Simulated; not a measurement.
**Structure relaxation of WF4**

Theory: DFT PBE, scalar-relativistic, plane waves, PAW. Cutoff 420 eV, Γ-centred k mesh, Gaussian smearing, collinear spin, first started from parallel moments.

The start puts WF4 on the sites of a reported SiF4 cell (I-43m, No. 217), with W in place of Si, at a guessed volume.

```
CELL_PARAMETERS angstrom
-2.88226 2.88226 2.88226
2.88226 -2.88226 2.88226
2.88226 2.88226 -2.88226
ATOMIC_POSITIONS crystal
W 0.00000 0.00000 0.00000
F 0.34400 0.34400 0.34400
F 0.65600 0.00000 0.00000
F 0.00000 0.00000 0.65600
F 0.00000 0.65600 0.00000
```

Steps on the 4×4×4 mesh (5 atoms). 11 of 14 steps are shown, and the free energy counts from the last. Trial steps that were taken back and renewals of the plane-wave basis can be among the rows.

| step | ΔF (meV/atom) | V (Å³/atom) | P (GPa) | largest force component (eV/Å) |
| --- | --- | --- | --- | --- |
| 1 | 545.9 | 19.16 | 32.31 | 4.947 |
| 2 | 38.8 | 18.58 | 3.97 | 0.630 |
| 3 | 24.4 | 18.27 | 1.27 | 0.262 |
| 5 | 4.2 | 15.79 | 0.01 | 0.036 |
| 6 | -1.9 | 14.46 | 1.19 | 0.098 |
| 7 | -1.7 | 14.63 | -0.44 | 0.039 |
| 9 | 2.0 | 14.62 | -0.61 | 0.000 |
| 10 | -2.9 | 13.40 | 1.21 | 0.049 |
| 12 | 0.4 | 13.99 | -0.41 | 0.010 |
| 13 | -1.0 | 13.72 | -0.01 | 0.001 |
| 14 | 0.0 | 13.72 | -0.08 | 0.001 |

A final relaxation ran on a 8×8×8 mesh. The relaxed crystal, I-43m (No. 217):

Space group I-43m (No. 217). a = 5.154 Å, b = 5.154 Å, c = 5.154 Å, α = 90.00°, β = 90.00°, γ = 90.00°
| atom | site | symmetry | x | y | z |
| --- | --- | --- | --- | --- | --- |
| W | 2a | -43m | 0.0000 | 0.0000 | 0.0000 |
| F | 8c | .3m | 0.2147 | 0.2147 | 0.2147 |

| Property | Result |
| --- | --- |
| Volume per atom | 13.69 Å³ |
| Density | 6.30 g/cm³ |
| Energy over the elements | -2.077 eV/atom |
| Gap on the 8×8×8 mesh | 0.72 eV |
| Net moment per atom | 0.40 μB |
| Largest site moment | 0.85 μB |

The zero of energy is the elements' standard structures at the same level (F₂ as a molecule); no fitted shifts are applied.

The final run used a 8×8×8 mesh on its 5-atom cell and 0.02 eV smearing. Spin–orbit coupling is left out.

Symmetry constrained the relaxation, so the result can be a saddle point.

Cost: 4 runs of about 1.9 core-minutes in all, on Arm Neoverse V2 (shared hosts).